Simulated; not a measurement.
Computed with DFT PBE, scalar-relativistic, plane waves, PAW, and for the lanthanide a 4f-in-core norm-conserving potential. Settings: cutoff 690 eV, Γ-centred meshes spaced at most about 0.3 Å⁻¹, and about 0.25 Å⁻¹ or finer for metals (2π included), Gaussian smearing. No spin polarisation.

Temperature and zero-point effects are left out.

Compare these two cells of SmZn3I2, each relaxed at this level.

A.

```yaml
crystal:
  lattice:
    - [4.35540, 0.00000, 0.00000]
    - [-2.17770, 3.77189, 0.00000]
    - [0.00000, 0.00000, 11.57027]
  atoms:
    - { symbol: Sm, position: [0.00000, 0.00000, 0.00000] }
    - { symbol: Zn, position: [0.00000, 0.00000, 0.50000] }
    - { symbol: Zn, position: [0.66667, 0.33333, 0.50156] }
    - { symbol: Zn, position: [0.33333, 0.66667, 0.49844] }
    - { symbol: I, position: [0.66667, 0.33333, 0.83308] }
    - { symbol: I, position: [0.33333, 0.66667, 0.16692] }
```

B.

```yaml
crystal:
  lattice:
    - [2.90751, 1.67865, 5.30785]
    - [-2.90751, 1.67865, 5.30785]
    - [0.00000, -3.35731, 5.30785]
  atoms:
    - { symbol: Sm, position: [0.00000, 0.00000, 0.00000] }
    - { symbol: Zn, position: [0.00000, 0.50000, 0.00000] }
    - { symbol: Zn, position: [0.50000, 0.00000, 0.00000] }
    - { symbol: Zn, position: [0.00000, 0.00000, 0.50000] }
    - { symbol: I, position: [0.62977, 0.62977, 0.62977] }
    - { symbol: I, position: [0.37023, 0.37023, 0.37023] }
```

Question: Which is lower in energy, and by how much?

Answer: A is lower, by 200 meV/atom. A has space group P-3m1 (No. 164), 31.7 Å³/atom and no gap on its mesh; B has space group R-3m (No. 166), 25.9 Å³/atom and no gap. Counting I atoms around Sm and Zn (those within 1.25 times the shortest such distance or 1.15 times the sum of covalent radii, 1.27 where that leaves under three; a plus sign parts nearer from farther groups; the shortest distance is added where it exceeds 1.18 times the sum of covalent radii; a slash parts the counts of unlike sites), A has Sm 6, Zn 1+3 from 3.8 Å/6 from 4.6 Å and B has Sm 6, Zn 6 from 3.6 Å. The lower one is the more open, so pressure narrows the difference. In A, Sm has 6 I at 3.17 Å and 6 Sm at 4.36 Å; Zn on a site of symmetry -3m is surrounded by 6 Zn at 2.51 Å; I is surrounded by 3 Sm at 3.17 Å; 1 more site not described. In B, Sm has 6 Zn at 3.14 Å and 6 I at 3.41 Å; Zn has 4 Zn at 2.91 Å, 2 Sm at 3.14 Å and 6 I at 3.57–3.65 Å; I has 3 Sm at 3.41 Å, 3 I at 3.56 Å, 9 Zn at 3.57–3.65 Å and 1 I at 4.13 Å. Both come from invented guesses.

Weakly bound directions are ill-defined at this level, which has no dispersion term (P-3m1), and this can change margins and order among such cells. These runs have no spin–orbit coupling, which can matter for I. In P-3m1, R-3m an odd number of valence electrons (the lanthanide is held trivalent, its 4f shell in the core) allows no gap without spin; another valence of the lanthanide, a larger cell or a magnetic state could open one. Cells relaxed within their symmetry can be saddle points.

The lanthanide is trivalent by construction, without f bands, f moments or other valences.
